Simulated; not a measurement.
# ZnO: the cost of one run

Program: an electronic-structure code. Level of theory: DFT PBE+D3(BJ), scalar-relativistic, plane waves, PAW. These are calculated values, not measurements.

18 further runs of the same task are left out: 18 set aside as unsound or not needed.

## 1. The structure to begin with

It takes space group P4/nmm (No. 129, tetragonal). The conventional cell has a = 3.576 Å, b = 3.576 Å, c = 30.000 Å, α = 90.00°, β = 90.00°, γ = 90.00°. Around Zn (site symmetry -4m2) lie 4 O at 1.86 Å. O (site symmetry 4mm) has 4 Zn at 1.86 Å as nearest neighbours.

Coordinates:

```
Zn O
1.0
     3.57600    0.00000    0.00000
     0.00000    3.57600    0.00000
     0.00000    0.00000   30.00000
Zn O
2 2
Direct
  0.00000 0.00000 0.50000
  0.50000 0.50000 0.50000
  0.00000 0.50000 0.51667
  0.50000 0.00000 0.48333
```

This is the geometry of the first run shown, built on a cell relaxed beforehand with the same method.

## 2. What is varied

Atoms count from 1 in the order of the input.

The lattice constant and the thickness of a sheet are varied, nothing relaxed.

First coordinate, lattice constant a of the sheet (both vectors scaled alike): 7 values from 3.576 to 4.198 Å. Second coordinate, thickness: height of O3 above O4, all heights scaled alike: 7 values from 0.963 to 1.186 Å.

Nothing else is relaxed. Points are written as (first, second).

## 3. Grid point (3.576 Å, 1.000 Å)

The sheet is isolated along c: the input cuts the Coulomb interaction between periodic copies.

Contents of input.yaml:

```yaml
crystal:
  lattice:
    - [3.576, 0.0, 0.0]
    - [0.0, 3.576, 0.0]
    - [0.0, 0.0, 30.0]
  atoms:
    - { symbol: Zn, position: [0.0, 0.0, 0.5] }
    - { symbol: Zn, position: [0.5, 0.5, 0.5] }
    - { symbol: O, position: [0.0, 0.5, 0.5166666667] }
    - { symbol: O, position: [0.5, 0.0, 0.4833333333] }
  periodic: [true, true, false]
basis:
  ecutwfc: 420
kpoints:
  mp_grid: { grid: [8, 8, 1] }
hamiltonian:
  xc: pbe
  pseudopotentials: { kind: paw, paw: { folder: soft_1 } }
  dispersion: d3bj
scf:
  occupations: { method: gaussian, width: 0.02 }
output:
  forces: true
  stress: true
  eigenvalues: true
  write_density: true
  write_potential: true
  elf: true
  volumetric_format: npy
```

Started as:

```sh
$ dft run input.yaml --threads 1 --pin off --max-ram 3072MiB --backend cpu --events-out ev --progress --plain --runs-dir out
```

Q: Estimate wall time and peak memory on 1 thread of Intel Xeon 6975P-C (Granite Rapids), shared host.

About 8.6 s, with a peak of 0.57 GiB.
